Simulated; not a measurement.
All numbers below come from DFT PBE, scalar-relativistic, plane waves, PAW. All cells share a 420 eV cutoff and Γ-centred k meshes spaced about 0.3 Å⁻¹ or finer (0.25 for metals, 2π included). No spin polarisation.

Temperature and zero-point effects are left out.

Compare these two cells of Sr5AlO2, each relaxed at this level.

A.

```cif
data_structure
_symmetry_space_group_name_H-M 'P4/mmm'
_symmetry_Int_Tables_number 123
_cell_length_a 3.8715
_cell_length_b 3.8715
_cell_length_c 14.4469
_cell_angle_alpha 90.000
_cell_angle_beta 90.000
_cell_angle_gamma 90.000
_cell_volume 216.54
loop_
_atom_site_label
_atom_site_type_symbol
_atom_site_symmetry_multiplicity
_atom_site_Wyckoff_symbol
_atom_site_fract_x
_atom_site_fract_y
_atom_site_fract_z
_atom_site_occupancy
Sr1 Sr 2 h 0.50000 0.50000 0.13286 1
Sr2 Sr 1 d 0.50000 0.50000 0.50000 1
Sr3 Sr 2 g 0.00000 0.00000 0.68017 1
Al1 Al 1 a 0.00000 0.00000 0.00000 1
O1 O 2 h 0.50000 0.50000 0.31856 1
```

B.

```cif
data_structure
_symmetry_space_group_name_H-M 'Cmmm'
_symmetry_Int_Tables_number 65
_cell_length_a 5.2155
_cell_length_b 15.6883
_cell_length_c 5.3575
_cell_angle_alpha 90.000
_cell_angle_beta 90.000
_cell_angle_gamma 90.000
_cell_volume 438.36
loop_
_atom_site_label
_atom_site_type_symbol
_atom_site_symmetry_multiplicity
_atom_site_Wyckoff_symbol
_atom_site_fract_x
_atom_site_fract_y
_atom_site_fract_z
_atom_site_occupancy
Sr1 Sr 4 j 0.50000 0.66896 0.50000 1
Sr2 Sr 4 i 0.00000 0.64528 0.00000 1
Sr3 Sr 2 c 0.50000 0.00000 0.50000 1
Al1 Al 2 a 0.00000 0.00000 0.00000 1
O1 O 4 j 0.50000 0.83553 0.50000 1
```

Question: Which form is favoured at zero pressure, and by what margin per atom?

Answer: B is lower, by 98 meV/atom. A has space group P4/mmm (No. 123), 27.1 Å³/atom and no gap on its mesh; B has space group Cmmm (No. 65), 27.4 Å³/atom and no gap. In A, Sr on a site of symmetry 4mm has 1 O at 2.68 Å, 4 Al at 3.34 Å and 9 Sr at 3.84–3.87 Å; Al is surrounded by 8 Sr at 3.34 Å and 4 Al at 3.87 Å; around O lie 6 Sr at 2.62–2.74 Å; 2 more sites not described. In B, Sr on a site of symmetry m2m is surrounded by 3 O at 2.61 Å, 10 Sr at 3.64–3.96 Å and 2 Al at 3.77 Å; around Al lie 4 Sr at 3.46 Å and 8 Sr at 3.74–3.77 Å; O is surrounded by 6 Sr at 2.58–2.70 Å; 2 more sites not described. Both come from trial cells of a structure search.

In P4/mmm, Cmmm an odd number of electrons in the primitive cell allows no gap without spin; a larger cell or a magnetic state could open one. Trial moments fell under 0.15 μB along the way in P4/mmm and Cmmm; another start might hold them. With atoms moved at random, B came back. A had no clear such test and can be a saddle point.

Wall times, where recorded: PBE single point (4 runs, 8 atoms), 28 to 38 s each on one thread; PBE cell relaxation (2 runs, 8 atoms), 1.7 to 2.9 min each on one thread; PBE phonon run, 17 min on 3 threads. They ran on AMD EPYC 7R43 (Zen 3). Launch command of the longest: `dft run input.yaml --threads 3 --pin off --max-ram 7680MiB --backend cpu --events-out ev --progress --plain --runs-dir out`. Each time covers all that its run computed. The hosts were shared with other jobs. The program was a development build.
